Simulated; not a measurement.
# Kick test of a cell of Al₆CoRu₅

It was reached by relaxing an invented guess, and it needn't be the stable form of this composition.

These are results of an electronic-structure code, DFT PBE, scalar-relativistic, plane waves, PAW, not measurements. Plane waves to 420 eV, a k mesh through Γ of 10×10×4 on the computed 12-atom cell and Gaussian smearing (0.10 eV); no spin polarisation.

The cell below (12 atoms, space group P4/mmm (No. 123)) is relaxed within its symmetry.

```yaml
crystal:
  lattice:
    - [4.21353, 0.00000, 0.00000]
    - [0.00000, 4.21353, 0.00000]
    - [0.00000, 0.00000, 8.96809]
  atoms:
    - { symbol: Al, position: [0.00000, 0.50000, 0.83713] }
    - { symbol: Al, position: [0.00000, 0.50000, 0.16287] }
    - { symbol: Al, position: [0.00000, 0.50000, 0.50000] }
    - { symbol: Al, position: [0.50000, 0.00000, 0.83713] }
    - { symbol: Al, position: [0.50000, 0.00000, 0.16287] }
    - { symbol: Al, position: [0.50000, 0.00000, 0.50000] }
    - { symbol: Co, position: [0.00000, 0.00000, 0.00000] }
    - { symbol: Ru, position: [0.00000, 0.00000, 0.33017] }
    - { symbol: Ru, position: [0.00000, 0.00000, 0.66983] }
    - { symbol: Ru, position: [0.50000, 0.50000, 0.00000] }
    - { symbol: Ru, position: [0.50000, 0.50000, 0.33125] }
    - { symbol: Ru, position: [0.50000, 0.50000, 0.66875] }
```

For the test it was strained at random (σ = 1.5 % a component), the atoms were moved at random (σ = 0.15 Å), and all was relaxed again on a coarse 6×6×4 mesh (in the run’s order of axes) with 0.20 eV smearing, with no symmetry imposed.

Trial moments died out on the coarse mesh, so the last step has no spin; another magnetic start might hold.

Task: Does it come back?

Result: It returns, within 1 meV/atom of the unmoved cell on that mesh and with the same symmetry when read at 0.1 Å. So it is stable against the distortions that fit this cell and that this random move excites. Modes that don't fit the cell aren't tested.

Wall time of the runs with 12 atoms in the input, where recorded: PBE single point (2 runs), 13 to 49 s each; PBE cell relaxation (2 runs), 2.2 to 6 min each. They ran on 4 threads of AMD EPYC (Zen 3). Launch command: `dft run input.yaml --threads 4 --pin off --max-ram 8192MiB --backend cpu --events-out ev --progress --plain --runs-dir out`. This isn't a like-for-like benchmark. The hosts were shared with other jobs. The program was a development build.
